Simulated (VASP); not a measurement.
**SrO in VASP: how settings move the r2SCAN single point**

Aim: see what changed inputs do to the r2SCAN single point of SrO built on the rocksalt prototype.

Program: VASP 6.6.1. PAW datasets, plane waves. (Simulation; spin polarisation is off.)

**1. The structure to begin with**

The cell comes from an earlier relaxation with r2SCAN in another program.

It is cubic, Fm-3m (No. 225); conventional cell a = 5.160 Å, 17.17 Å³ an atom. Around Sr lie 6 O at 2.58 Å; around O lie 6 Sr at 2.58 Å.

Coordinates:

```xyz
2
Lattice="0.0000 2.5799 2.5799 2.5799 0.0000 2.5799 2.5799 2.5799 0.0000" Properties=species:S:1:pos:R:3 pbc="T T T"
Sr    0.0000    0.0000    0.0000
O     2.5799    2.5799    2.5799
```

**2. Reference**

The input, INCAR:

```
ENCUT = 520.000000
SIGMA = 0.010000
EDIFF = 1.00e-07
ALGO = Normal
METAGGA = R2SCAN
PREC = Accurate
IBRION = -1
ISIF = 2
ISMEAR = 0
NBANDS = 15
NELM = 120
NSW = 0
LASPH = .TRUE.
LCHARG = .FALSE.
LWAVE = .FALSE.
LREAL = .FALSE.
```

The input, KPOINTS:

```
KPOINTS created by Atomic Simulation Environment
0
Gamma
8 8 8
0 0 0
```

The input, POSCAR:

```
Sr O
 1.0000000000000000
     0.0000000000000000    2.5798923258751905    2.5798923258751905
     2.5798923258751905    0.0000000000000000    2.5798923258751905
     2.5798923258751905    2.5798923258751905    0.0000000000000000
 Sr  O
   1   1
Cartesian
 -0.0000000000000000 -0.0000000000000000 -0.0000000000000000
  2.5798923258751905  2.5798923258751905  2.5798923258751905
```

A file KPOINTS_OPT adds named points for the levels; it doesn't enter the self-consistent loop.

Potentials: the recommended PBE PAW datasets, 16 valence electrons.

Launch:

```console
$ mpirun -np 1 vasp_std
```

**3. Try 1**

INCAR, as its differences from that of step 2:

```diff
@@ -5,3 +5,2 @@
 METAGGA = R2SCAN
-PREC = Accurate
 IBRION = -1
@@ -10,3 +9,2 @@
 NBANDS = 15
-NELM = 120
 NSW = 0
@@ -16 +14,4 @@
 LREAL = .FALSE.
+LMAXMIX = 4
+PREC = Medium
+NELM = 70
```

KPOINTS is that of step 2.

POSCAR is that of step 2.

**4. Try 2**

INCAR, as its differences from that of step 2:

```diff
@@ -8,5 +8,3 @@
 ISIF = 2
-ISMEAR = 0
 NBANDS = 15
-NELM = 120
 NSW = 0
@@ -16 +14,3 @@
 LREAL = .FALSE.
+NELM = 79
+ISMEAR = -5
```

The input, KPOINTS:

```
KPOINTS created by Atomic Simulation Environment
0
Gamma
1 1 1
0 0 0
```

POSCAR is that of step 2.

**Question.** What will these runs give? Wanted: for each run, changed; ending; energy change; pressure; electronic steps; usable.

**Answer**, as computed:

| run | changed | ending | energy change (meV/atom) | pressure (GPa) | gap on the mesh (eV; negative: overlap) | electronic steps | time | usable |
| --- | --- | --- | --- | --- | --- | --- | --- | --- |
| ref. | – | converged | 0 | 0.5 | 3.75 | 16 | 51 s | yes |
| 1 | LMAXMIX = 4, PREC = Medium, NELM = 70 | converged | 0.2 | 0.5 | 3.75 | 16 | 25 s | yes |
| 2 | ISMEAR = -5, mesh 1×1×1 | refused | – | – | – | – | 0.8 s | no |

Of 2 altered inputs, 1 gave no result, 1 gave usable results. «LMAXMIX = 4, PREC = Medium, NELM = 70» moves the energy by 0.2 meV/atom.
